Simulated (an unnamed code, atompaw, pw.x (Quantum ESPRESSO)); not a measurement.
**Equation-of-state test of one PAW (atompaw) potential (aluminium)**

```json
{
  "Element": "Al (Z = 13)",
  "Generator": "atompaw 4.2.0.5",
  "Type": "PAW",
  "Functional": "PBE",
  "Relativity": "scalar-relativistic",
  "Frozen core": "[Ne]",
  "Valence charge": "3",
  "Reference configuration": "3s2 3p1",
  "Partial waves": "3s (bound): rc 2.20 bohr; 3s channel at -0.25 Ry: rc 2.20 bohr; 3p (bound): rc 2.20 bohr; 3p channel at 0.2 Ry: rc 2.20 bohr; 3d channel at 0.35 Ry: rc 2.20 bohr; 3d channel at 1.9 Ry: rc 2.20 bohr",
  "Local potential": "troulliermartins scheme with l = 3 at 1 Ry, radius 2.00 bohr",
  "Core correction": "smooth core density matched at 1.60 bohr",
  "Augmentation charge": "besselshape compensation charge, radius 2.10 bohr; PAW radius 2.20 bohr; waves and projectors: custom rrkj gramschmidtortho"
}
```

Atomic tests: cutoffs needed: 6 Ry and 8 Ry (the cutoffs (Ry, on a coarse ladder) from which the occupation-weighted sum of valence levels, in a spherical-Bessel basis at the reference potential, stays within 10 and 1 mRy of its value at 400 Ry); ghost test: no extra level below or beside the all-electron valence levels (s, p, d, f tested) (spherical-Bessel basis up to 400 Ry, 20 bohr box); lowest eigenvalue of the overlap operator: 0.43 (s channel).

Crystal test: bcc Al in pw.x 7.5, no spin, 14³ k-points, Fermi–Dirac smearing 0.01 Ry, cutoffs 40/400 Ry. The reference is all-electron LAPW (unnamed code) with the same functional, mesh and smearing; V0 and B0 come from Birch–Murnaghan fits to the pressures at five volumes. Errors are pseudo minus all-electron; Δ is the rms difference of the E(V) curves that follow from these fits, minima aligned, over ±6 % about the mean V0. Mesh and smearing are coarse, so the numbers serve the comparison and aren't converged zero-temperature values; the lattice is a test structure that the element need not adopt.

All-electron: a0 = 3.237 Å (V0 = 16.96 Å³/atom), B0 = 68.4 GPa.

Task: How far does the potential miss the all-electron equation of state?

Result: mean pressure error (GPa): +0.04; a0 (Å): 3.238; a0 error (%): +0.02; B0 error (%): +0.5; Δ (meV/atom): 0.1.

| V (Å³/atom) | P all-electron (GPa) | P pseudo (GPa) |
| --- | --- | --- |
| 16.098 | 4.02 | 4.08 |
| 16.521 | 1.91 | 1.96 |
| 16.945 | 0.07 | 0.11 |
| 17.369 | -1.53 | -1.51 |
| 17.792 | -2.94 | -2.92 |

Task: At the middle volume, how do free energy and pressure move when the wave cutoff is lowered (ecutrho held at 400 Ry)?

Result:

```
cutoff (Ry)  shift of F (meV/atom)  shift of P (GPa)
         18                   +2.3             +0.00
         24                   +1.6             -0.01
         32                   +0.3             -0.02
```

The run at the middle volume (104 k-points, 7 iterations) took about 6.4 s on one core of a shared host (Intel(R) Xeon(R) 6975P-C, 192 threads, 1512 GiB, load 71).
